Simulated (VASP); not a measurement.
# SnS: screened Coulomb integrals of an active space by constrained RPA

SnS, molecule in box, 2 atoms in the cell.

| Functional | Screened Coulomb integral, mean over all pairs of target states (eV) | Bare Coulomb integral, mean over all pairs (eV) |
|---|---|---|
| LDA | 4.94 | 8.89 |
| PBE | 4.99 | 8.88 |
| r2SCAN | 5.39 | 8.87 |
| PBE0 | 6.01 | 8.83 |
| HSE06 | 5.57 | 8.83 |

Limits: bands 9 and 10 have equal energies; bands 11 and 12 have equal energies, and equal levels are mixed arbitrarily, so single integrals with them aren't fixed; the molecule sits in a small periodic box, whose images bear on all the integrals, and no larger one was tried.

## Input of the first row

INCAR.step1:
```
  ALGO = Normal
  EDIFF = 1E-7
  ENCUT = 350
  GGA = CA
  ISMEAR = -1
  LASPH = True
  LCHARG = False
  LWAVE = True
  NELM = 150
  PREC = Accurate
  SIGMA = 0.02
```

INCAR.step2, as INCAR.step1 but for:
```
- ALGO = Normal
- NELM = 150
+ ALGO = Exact
+ LOPTICS = True
+ NBANDS = 130
+ NELM = 1
```

INCAR.step3:
```
  ALGO = CRPA
  ENCUT = 350
  ENCUTGW = 90
  GGA = CA
  ISMEAR = -1
  LASPH = True
  LCHARG = False
  LOCALIZED_BASIS = BLOCH
  LWAVE = False
  NBANDS = 132
  NCRPA_BANDS = 9 10 11 12
  NTARGET_STATES = 9 10 11 12
  PREC = Accurate
  PRECFOCK = Fast
  SIGMA = 0.02
```

KPOINTS:
```
k-points
0
Gamma
  1 1 1
```

POSCAR:
```
SnS
1.0
    5.0000000000      0.0000000000      0.0000000000
    0.0000000000      5.0000000000      0.0000000000
    0.0000000000      0.0000000000      7.2100000000
S Sn
1 1
Direct
    0.5000000000      0.5000000000      0.3468081800
    0.5000000000      0.5000000000      0.6531918200
```

Commands (each step's output is kept before the next begins):
```
cat potpaw_LDA.64/S_GW/POTCAR potpaw_LDA.64/Sn_d_GW/POTCAR > POTCAR
cp INCAR.step1 INCAR
mpirun -np 4 vasp_std > vasp.out
cp INCAR.step2 INCAR
mpirun -np 4 vasp_std > vasp.out
cp INCAR.step3 INCAR
mpirun -np 4 vasp_std > vasp.out
```

Changes of the last row against the first:
```
(all steps)
- GGA = CA
+ GGA = PE
+ LHFCALC = True
+ HFSCREEN = 0.2
- cat potpaw_LDA.64/S_GW/POTCAR potpaw_LDA.64/Sn_d_GW/POTCAR > POTCAR
+ cat potpaw_PBE.64/S_GW/POTCAR potpaw_PBE.64/Sn_d_GW/POTCAR > POTCAR
```

VASP 6.6.1 took 24 s on 4 cores (Intel Xeon Platinum 8488C (Sapphire Rapids)), a shared host.
